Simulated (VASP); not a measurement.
# PbTe: G0W0 on PBE, by tags set and frequency points

PbTe, Fm-3m (no. 225), 2 atoms in the cell. PBE, GW; PAW potentials Pb_d_GW, Te_GW (PBE set).

| Tags set | Frequency points | Quasiparticle gap on the mesh (eV) | Gap of the starting point on the mesh (eV) | Quasiparticle gap at the zone centre (eV) | Starting gap at the zone centre (eV) | Correction of the gap between the band edges on the mesh (eV) | Time (s) |
|---|---|---|---|---|---|---|---|
| NOMEGA = 48, OMEGAMAX left out | 48 | 1.69 | 0.73 | 6.47 | 5.42 | 0.96 | 57 |
| NOMEGA = 48, OMEGAMAX = 30 | 48 | 1.14 | 0.73 | 5.59 | 5.42 | 0.41 | 56 |
| NOMEGA = 96, OMEGAMAX left out | 96 | 1.27 | 0.73 | 5.80 | 5.42 | 0.54 | 60 |
| NOMEGA = 96, OMEGAMAX = 30 | 96 | 1.07 | 0.73 | 5.50 | 5.42 | 0.34 | 56 |
| NOMEGA = 96, OMEGAMAX = 20 | 96 | 1.06 | 0.73 | 5.48 | 5.42 | 0.33 | 56 |
| NOMEGA = 96, OMEGAMAX = 60 | 96 | 1.13 | 0.73 | 5.58 | 5.42 | 0.40 | 55 |
| NOMEGA = 200, OMEGAMAX left out | 200 | 1.11 | 0.73 | 5.55 | 5.42 | 0.38 | 64 |
| NOMEGA = 200, OMEGAMAX = 30 | 200 | 1.05 | 0.73 | 5.46 | 5.42 | 0.32 | 61 |

Limits: spin-orbit coupling is left out, which can change the gap by several tenths of an eV or more with Pb and Te; the gaps are those between levels on the mesh, so a band edge that lies off it isn't seen.

## Input of the first row

INCAR.step1:
```
PREC = Accurate
ENCUT = 300
ISMEAR = 0
SIGMA = 0.05
LASPH = T
LREAL = F
GGA = PE
ALGO = Normal
EDIFF = 1E-8
NELM = 150
LWAVE = T
LCHARG = F
KPAR = 4
```

INCAR.step2, as INCAR.step1 but for:
```
- ALGO = Normal
- NELM = 150
+ ALGO = Exact
+ NELM = 1
+ ISTART = 1
+ NBANDS = 236
+ LOPTICS = T
```

INCAR.step3:
```
PREC = Accurate
ENCUT = 300
ISMEAR = 0
SIGMA = 0.05
LASPH = T
LREAL = F
GGA = PE
ALGO = EVGW0
NBANDS = 236
NBANDSGW = 15
ENCUTGW = 130
NOMEGA = 48
PRECFOCK = Fast
ISTART = 1
LWAVE = F
LCHARG = F
NELMGW = 1
KPAR = 4
```

KPOINTS:
```
k-points
0
Gamma
  4 4 4
```

POSCAR:
```
TePb
1.0
    0.0000000000      3.2310000000      3.2310000000
    3.2310000000      0.0000000000      3.2310000000
    3.2310000000      3.2310000000      0.0000000000
Pb Te
1 1
Direct
    0.0000000000      0.0000000000      0.0000000000
    0.5000000000      0.5000000000      0.5000000000
```

Commands (each step's output is kept before the next begins):
```
cat potpaw_PBE.64/Pb_d_GW/POTCAR potpaw_PBE.64/Te_GW/POTCAR > POTCAR
cp INCAR.step1 INCAR
mpirun -np 4 vasp_std > vasp.out
cp INCAR.step2 INCAR
mpirun -np 4 vasp_std > vasp.out
cp INCAR.step3 INCAR
mpirun -np 4 vasp_std > vasp.out
```

Changes of the last row against the first:
```
(step 3)
- NOMEGA = 48
+ NOMEGA = 200
+ OMEGAMAX = 30
```

VASP 6.6.1 took 57 s on 4 cores (Intel Xeon 6975P-C (Granite Rapids)), a shared host.
